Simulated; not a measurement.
# EuZn, relaxed from a CsCl-type start to space group P4/mmm (read at 0.02 Å)

Computed with an electronic-structure code (plane waves, PAW, 420 eV cutoff): PBE, scalar-relativistic, collinear spin, 10×10×5 k-mesh, Gaussian smearing of 0.05 eV. The datasets are the program's generated set soft_2.

```xyz
4
Lattice="3.7110 0.0000 0.0000 0.0000 3.7497 3.7497 0.0000 0.0000 7.4994" Properties=species:S:1:pos:R:3 pbc="T T T"
Eu    0.0000    0.0000    0.0000
Zn    1.8555    1.8749    1.8749
Eu    0.0000    0.0000    3.7497
Zn    1.8555    1.8749    5.6246
```

The compound is reported in the structure type of the start; the magnetic order of the run lowers its symmetry slightly.

Magnetic state: antiferromagnetic, site spin moments Eu 6.82, -6.82 μB.

The geometry was relaxed with PBE and stays fixed; the gap of the first row includes a band path, the others are on their meshes. A negative pressure means that the level wants a smaller cell.

```
level   k-mesh  gap (eV)  P (GPa)  largest spin moment (μB)  f electrons (Löwdin)  rough cost (core-min)
  PBE  10×10×5     metal      0.0                      6.82                  6.84                      –
```

(1) And under r²SCAN (10×10×5, 500 eV): gap, the largest spin moment, pressure?

(2) What do the gap, the largest spin moment and the pressure become under PBEsol (10×10×5)?

(3) And under LDA (10×10×5): gap, the largest spin moment, pressure?

Answers:

(1) Gap zero (metallic), pressure -0.5 GPa, largest spin moment 6.90 μB; cost of the order of 4 core-minutes.

(2) Gap zero (metallic), pressure -2.6 GPa, largest spin moment 6.81 μB.

(3) Gap zero (metallic), pressure -4.6 GPa, largest spin moment 6.79 μB.

**Reading the ladder.**

To first order a pressure P at this geometry moves the equilibrium volume by ΔV/V ≈ P/B0, with B0 = 34 GPa from PBE's equation of state: r²SCAN −0.51/34.4 = −1.5 %, about 25.7 Å³/atom; PBEsol −2.64/34.4 = −7.7 %, about 24.1 Å³/atom (from 26.09). These are estimates, not relaxations, and those over 6 % overshoot where the cell shrinks, since it stiffens.

The pressures rise from LDA over PBEsol to PBE. The gradient terms favour an uneven density and so weaken the binding; PBEsol's are smaller than PBE's, and LDA has none.

No row holds spin–orbit coupling, which matters for elements this heavy.

Without a U the 4f levels of Eu lie too near the Fermi level, so their share of the states there, and what hangs on it, is overstated. The run wasn't fully tested for a lower electronic state.

Levels after the first row that show no cost went on from its state.

Pressures are a third of the stress tensor's trace; costs are rough, on shared cores.
